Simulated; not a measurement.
**B started on a Li site in rocksalt LiF, 64 atoms, charge −1**

All numbers come from an electronic-structure code (PAW, plane waves, no spin–orbit coupling) at the single k point (¼, ¼, ¼) without its symmetry partners. The atoms were relaxed with PBEsol in a fixed cell; other functionals are single points on those atoms unless said otherwise. The valence top and gap of the host come from its small cell on a dense mesh, with the band extrema sought between the mesh points, lined up by the mean potential, PBEsol gap 9.05 eV, HSE06 gap 11.54 eV. The charge correction uses an assumed dielectric constant of 9.0.

Cell: a = 8.015 Å, b = 8.015 Å, c = 8.015 Å, α = 90.00°, β = 90.00°, γ = 90.00°.

Nearest atoms after relaxation, from the placed atom (for vacancies from the middle of the vacant sites): F at 2.05 Å, F at 2.05 Å, F at 2.05 Å, Li at 2.34 Å, Li at 2.34 Å, Li at 2.34 Å, F at 2.65 Å, F at 2.65 Å.

Chemical potentials μ are those of reference phases of the elements at zero temperature by the same functional (the usual solids, diamond for C, grey Sn, and the molecules H2, N2, O2, F2, Cl2, Br2 and S8).

| functional | E(defect) − E(host) − Σ nμ + q·E_VBM (eV) | monopole (eV) | alignment (eV) | formation energy at E_F = VBM (eV) | moment (μB) | wall time, shared host |
| --- | --- | --- | --- | --- | --- | --- |
| PBEsol | 15.07 | 0.28 | 0.09 | 15.44 | 1.0 | 99 s on 7 threads of Neoverse-V2 (relaxation) |
| HSE06 | 17.00 | 0.28 | 0.08 | 17.36 | 1.0 | 3.1 min on 7 threads of Neoverse-V2 |

Problem. How does the monopole term follow by hand for this cubic cell?

Solution. q²·α·e²/(4πε₀)/(2εL) with the Madelung constant α = 2.837 and e²/4πε₀ = 14.40 eV·Å: 1 × 2.837 × 14.40 / (2 × 9.0 × 8.015) = 0.28 eV.

HSE06 one-electron levels near the gap (the ten most localised at most), from the host's valence top, not corrected for the charge's images:

```csv
level (eV),spin,filling,atoms sharing it,element of the atom with most weight
3.95,up,1.00,3.6,B
4.91,down,1.00,3.2,B
6.88,up,1.00,2.4,B
10.22,down,0.00,3.1,B
10.39,up,0.00,3.1,B
10.40,up,0.00,3.1,B
10.65,down,0.00,3.2,B
10.66,down,0.00,3.2,B
```

All elements are taken at their own reference at once; growth conditions shift these energies, within the limits that competing phases set.

One k point and a cell of this size can leave errors of several tenths of an eV in such numbers.
